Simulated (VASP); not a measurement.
# RbCl in VASP: one cell, several levels of theory

One table from this session's results is given with a row withheld; the runs are named, their logs left out.

Program: VASP 6.6.1. PAW datasets, plane waves. (Simulation; spin polarisation is off.)

## The cell

The cell comes from an earlier relaxation with r2SCAN in another program.

The symmetry is Fm-3m (No. 225, cubic); conventional cell a = 6.612 Å, 36.13 Å³ an atom. Near Rb stand 6 Cl at 3.31 Å; near Cl stand 6 Rb at 3.31 Å.

The structure in full:

```cif
data_structure
_symmetry_space_group_name_H-M 'Fm-3m'
_symmetry_Int_Tables_number 225
_cell_length_a 6.6116
_cell_length_b 6.6116
_cell_length_c 6.6116
_cell_angle_alpha 90.000
_cell_angle_beta 90.000
_cell_angle_gamma 90.000
_cell_volume 289.02
loop_
_atom_site_label
_atom_site_type_symbol
_atom_site_symmetry_multiplicity
_atom_site_Wyckoff_symbol
_atom_site_fract_x
_atom_site_fract_y
_atom_site_fract_z
_atom_site_occupancy
Rb1 Rb 4 a 0.00000 0.00000 0.00000 1
Cl1 Cl 4 b 0.50000 0.00000 0.00000 1
```

The first run:

INCAR reads:

```
ENCUT = 520.000000
SIGMA = 0.020000
EDIFF = 1.00e-07
GGA = PE
PREC = Accurate
IBRION = -1
ISIF = 2
ISMEAR = -1
NBANDS = 15
NELM = 120
NSW = 0
LASPH = .TRUE.
LCHARG = .FALSE.
LWAVE = .FALSE.
LREAL = .FALSE.
```

KPOINTS reads:

```
KPOINTS created by Atomic Simulation Environment
0
Gamma
6 6 6
0 0 0
```

KPOINTS_OPT reads:

```
special points
6
Reciprocal
0.0000000000 0.0000000000 0.0000000000 1
0.5000000000 0.0000000000 0.5000000000 1
0.5000000000 0.2500000000 0.7500000000 1
0.3750000000 0.3750000000 0.7500000000 1
0.5000000000 0.5000000000 0.5000000000 1
0.6250000000 0.2500000000 0.6250000000 1
```

POSCAR reads:

```
Rb Cl
 1.0000000000000000
     0.0000000000000000    3.3058128383003114    3.3058128383003114
     3.3058128383003114    0.0000000000000000    3.3058128383003114
     3.3058128383003114    3.3058128383003114    0.0000000000000000
 Rb  Cl
   1   1
Cartesian
 -0.0000000000000000 -0.0000000000000000  0.0000000000000000
  3.3058128383003109  3.3058128383003109  3.3058128383003109
```

Potentials: the recommended PBE PAW datasets, 16 valence electrons in the neutral cell.

The run is started by

```sh
mpirun -np 1 vasp_std
```

Steps of the session up to this table: PBE; Single point with r2SCAN; LDA at this geometry; Single point with PBEsol; PBE+SOC at this geometry.

One of the session's tables, all rows but one given; the rest of the session is left out.

```
  level  gap (eV)
    PBE      4.95
 r2SCAN      5.56
    LDA      4.52
 PBEsol         ?
PBE+SOC      4.91
```

**Question.** Estimate the row for PBEsol.

As computed: gap (eV): 4.80. In the column «gap (eV)» it lies between LDA (4.52) and PBE+SOC (4.91).

Timing: 5 timed runs behind this (inputs of 2 atoms) took 22 s to 2.1 min of wall time each (median 24 s), on one MPI rank of Intel Xeon Platinum 8488C. Of these: LDA single point, 22 s; PBE single point, 23 s; PBEsol single point, 24 s; r2SCAN single point, 71 s. Launch command of the longest: `mpirun -np 1 vasp_ncl`. Each time covers all that its run computed. The hosts were shared, so the times are rough.
